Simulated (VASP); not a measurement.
Wanted: the native input for a VASP 6.6.1 run.

```
Task                   : relaxation of cell and atoms
Functional             : PBE
Potentials or basis    : VASP PAW PBE potentials, release 64 (Al, Ga_d, N)
Cutoff                 : 520 eV
k mesh                 : 10 × 10 × 10
Occupations            : gaussian, width 0.03 eV
Spin                   : no spin polarisation
Further INCAR settings : ALGO = Normal; EDIFF = 1e-07; IBRION = 2; POTIM = 0.3; EDIFFG = -0.005; NSW = 60; ISIF = 3
```

The structure of Al2GaN3 lies in POSCAR:

```
Al2GaN3                                 
1.0
   -1.5738332464      4.7207982626      2.2234553895
    1.5738332464     -4.7207982626      2.2234553895
    1.5738332464      4.7207982626     -2.2234553895
  Al              Ga              N             
     2     1     3
Direct
     0.6673617279946644    0.9996705781606687    0.6676911498340028
     0.3319794283266659    0.9996705781606687    0.3323088501659971
     0.0002479630563079    0.0002479630563079    0.0000000000000000
     0.0859158152340095    0.2570895107754462    0.8288263044585634
     0.4282632063168756    0.2570895107754462    0.1711736955414366
     0.7358947790714682    0.2358947790714682    0.5000000000000000
```

The cell was built by a generator and needn't be a form met in nature.

The input as run:

INCAR

```
PREC     = Accurate       # precision mode
ENCUT    = 520            # plane-wave cutoff, eV
EDIFF    = 1E-7           # SCF threshold, eV
ISMEAR   = 0              # smearing method
SIGMA    = 0.03           # smearing width, eV
LREAL    = False          # projectors in reciprocal space
LASPH    = True           # aspherical terms in the spheres
NELM     = 120            # most SCF steps
ALGO     = Normal         # electronic algorithm
ISIF     = 3              # what is computed and relaxed
LWAVE    = False          # write WAVECAR
LCHARG   = False          # write CHGCAR
GGA      = PE             # functional
IBRION   = 2              # ionic algorithm
NSW      = 60             # ionic steps
EDIFFG   = -0.005         # ionic threshold
POTIM    = 0.3            # step
KPAR     = 4
```

KPOINTS

```
Automatic mesh
0
Gamma
  10 10 10
```

Potentials or basis: VASP PAW PBE potentials, release 64 (Al, Ga_d, N).

The run is started by

```console
$ cat potpaw_PBE.64/Al/POTCAR potpaw_PBE.64/Ga_d/POTCAR potpaw_PBE.64/N/POTCAR > POTCAR
$ mpirun -np 4 vasp_std > vasp.out
```

Results of the run:

The relaxed volume is 11.01 Å³/atom, the relaxed cell is a = 5.450 Å, b = 5.450 Å, c = 5.450 Å, α = 146.43°, β = 59.97°, γ = 131.85° and the space group after relaxing (to 0.05 Å) is Imm2 (No. 44). The energy gained by relaxing is 0.0 meV/atom, the ionic steps are 2 and the pressure after relaxing is 0.0 GPa. The largest force after relaxing is 0.003 eV/Å and the band gap on the k mesh is 3.07 eV, direct.

It took 87 s on 4 MPI ranks on Intel(R) Xeon(R) 6975P-C (Granite Rapids), with other jobs on the host, peak memory 0.45 GiB a rank.
